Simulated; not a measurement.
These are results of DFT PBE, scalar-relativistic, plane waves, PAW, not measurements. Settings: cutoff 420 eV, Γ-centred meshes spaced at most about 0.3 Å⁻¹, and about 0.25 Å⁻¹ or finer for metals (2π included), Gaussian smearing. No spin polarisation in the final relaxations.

Each of these unrelaxed guesses is relaxed in cell and atoms within its symmetry. A guess keeps its type if space group and coordination stay and the shape of the cell changes little (axis ratios within about 15 %, angles within 6°); the volume may change.

1. AlGa3P4

```
CELL_PARAMETERS angstrom
3.76872 0.00000 0.00000
0.00000 3.76872 0.00000
0.00000 0.00000 10.65956
ATOMIC_POSITIONS crystal
Al 0.50000 0.50000 0.50000
Ga 0.00000 0.00000 0.75000
Ga 0.50000 0.50000 0.00000
Ga 0.00000 0.00000 0.25000
P 0.50000 0.00000 0.87500
P 0.00000 0.50000 0.12500
P 0.50000 0.00000 0.37500
P 0.00000 0.50000 0.62500
```

2. Sr2ZrO4

```
CELL_PARAMETERS angstrom
4.04084 0.00000 0.00000
0.00000 4.04084 0.00000
0.00000 0.00000 8.39670
ATOMIC_POSITIONS crystal
Sr 0.50000 0.50000 0.34382
Sr 0.50000 0.50000 0.73013
Zr 0.00000 0.00000 0.68012
O 0.51823 0.83561 0.99365
O 0.48177 0.16439 0.99365
O 0.16439 0.51823 0.99365
O 0.83561 0.48177 0.99365
```

Q: Which guesses survive the relaxation?

A: Guess 1 keeps its type.

```
guess  kept  start group  end group  V start (Å³/atom)  V end  b/a and c/a, end over start  nearest neighbours start  nearest neighbours end
    1   yes        P-4m2      P-4m2               18.9   20.9                   1.00, 1.00           Al 4, Ga 4, P 4         Al 4, Ga 4, P 4
    2    no           P4     P4/mmm               19.6   36.5                            -         O 1, Sr 5/8, Zr 4         O 1, Sr 4, Zr 4
```

Neighbours count within 15 % of an atom's shortest distance; end groups are read at 0.02 Å (0.05 Å in metals).

No dispersion correction is applied, so the spacing and binding between layers, chains or molecules are poorly described (Sr2ZrO4 P4/mmm). Cells relaxed within their symmetry can be saddle points.

In counts of neighbours, a slash parts the counts of unlike sites.

Of two of the runs behind this (PBE cell relaxation; inputs of 7 to 8 atoms), the shorter took 2.4 min of wall time and the longer 4.5 min, on one thread of Arm Neoverse V1 or Intel Xeon Platinum 8175M (Skylake/Cascade Lake). Launch command: `dft run input.yaml --threads 1 --pin off --max-ram 2560MiB --backend cpu --events-out ev --progress --plain --runs-dir out`. The hosts were shared, and the program was a development build.
